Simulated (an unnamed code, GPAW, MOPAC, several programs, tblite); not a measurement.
# Many methods on one cell: PbSe (GeS-type puckered monolayer)

A free-standing GeS-type puckered monolayer of PbSe (no longer in that coordination), relaxed with r2SCAN in the unnamed code, was computed with several methods. In-plane lattice: a = 4.386 Å, b = 4.384 Å, γ = 90.0°; thickness between the outer nuclei 2.82 Å. Pb has 5 Se at 2.79–3.11 Å; Se has 5 Pb at 2.79–3.11 Å. The calculation is spin-unpolarised, and the structure need not be a phase that has been made.

```cif
data_structure
_symmetry_space_group_name_H-M 'P 1'
_symmetry_Int_Tables_number 1
_cell_length_a 4.3857
_cell_length_b 4.3843
_cell_length_c 29.1781
_cell_angle_alpha 90.000
_cell_angle_beta 90.000
_cell_angle_gamma 90.000
_cell_volume 561.05
loop_
_atom_site_label
_atom_site_type_symbol
_atom_site_fract_x
_atom_site_fract_y
_atom_site_fract_z
_atom_site_occupancy
Pb1 Pb 0.05114 0.00000 0.37387 1
Se1 Se 0.54886 0.50000 0.37289 1
Pb2 Pb 0.55114 0.50000 0.27730 1
Se2 Se 0.04886 0.00000 0.27828 1
```
Periodic in the plane only; c spans the vacuum.

Gaps and times are for a single point on this cell. Times are rough, from shared hosts (Arm Neoverse V2), and each method has its own mesh and cell size. PM6 (MOPAC): levels, charges or heat of formation failed a check of plausibility, so no values are given. PM6 (MOPAC), PM7 (MOPAC), GFN1-xTB (tblite), GFN2-xTB (tblite) treat a cluster of cells at its zone centre, which samples few k points: where these miss a band edge, the gap comes out too large for that reason alone. Gaps from k meshes are read at a limited set of points (mesh, symmetry points, PBE's band edges), so each method's own least gap may be somewhat smaller. xTB and the PM methods were fitted mostly to molecules, and can miss a solid's gap by electronvolts. Minimal bases can be far off for gaps. GLLB-SC's gap includes the derivative discontinuity. d marks a direct gap, i an indirect one (no mark: not told apart), a dash a value that wasn't computed or didn't pass its checks.

```tsv
method	kind	gap (eV)	atoms computed	processor time
PM7 (MOPAC)	semi-empirical	5.16	16	–
PM6 (MOPAC)	semi-empirical	–	16	–
GFN1-xTB (tblite)	tight binding	1.60	16	–
GFN2-xTB (tblite)	tight binding	3.33	16	–
light PBE (260 eV and a coarse mesh)	light plane-wave	1.30 i	4	4.6 s
PBE/single zeta (GPAW)	small basis	1.29 i	4	–
PBE	semilocal	1.33 i	4	30 s
r2SCAN	semilocal	1.69 i	4	78 s
GLLB-SC (GPAW)	model potential	2.45	4	–
```

Against r2SCAN (1.69 eV) and with closed or daggered gaps left aside, the nearest gap at the points sampled is that of GFN1-xTB (tblite) (-0.09 eV) and the farthest that of PM7 (MOPAC) (+3.47 eV). r2SCAN is only a yardstick of convenience: semilocal gaps usually lie below measured ones, which GLLB-SC and hybrids aim to mend.

Spin-orbit coupling is left out; in compounds of Pb, Bi, Tl or Hg it can lower a gap by up to about 1 eV, split its edges or invert the bands.
